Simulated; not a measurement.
Crystal: CuO.

```
Cu O
1.0
     3.17550    0.00000    0.00000
     0.00000    3.17550    0.00000
     0.00000    0.00000    4.64953
Cu O
2 2
Direct
  0.00000 0.00000 0.00000
  0.50000 0.50000 0.00000
  0.50000 0.00000 0.26700
  0.00000 0.50000 0.73300
```

The cell was built by a generator and needn't be a form met in nature.

Program: an electronic-structure code. Alike in all runs: potentials or basis built-in PAW; no spin polarisation; cell as given; k mesh 5 × 5 × 4; cutoff (eV) 420; smearing fermi-dirac 0.05 eV; the mesh is coarse, so values aren't converged. Hardware: 2 threads of Arm Neoverse V2, with other jobs on the host.

**Question.** Order these runs on this cell by their wall time, lowest first.
A. task single point; level PBE0
B. task band structure; level HSE06; points for each segment of the path 4
C. task band structure; level PBEsol; points for each segment of the path 14

**Answer.** C (2.7 s), A (30 s), B (180 s).

Caveats: all runs use coarse meshes; the run has no spin polarisation.

Runs at the PBE level aren't shown here.
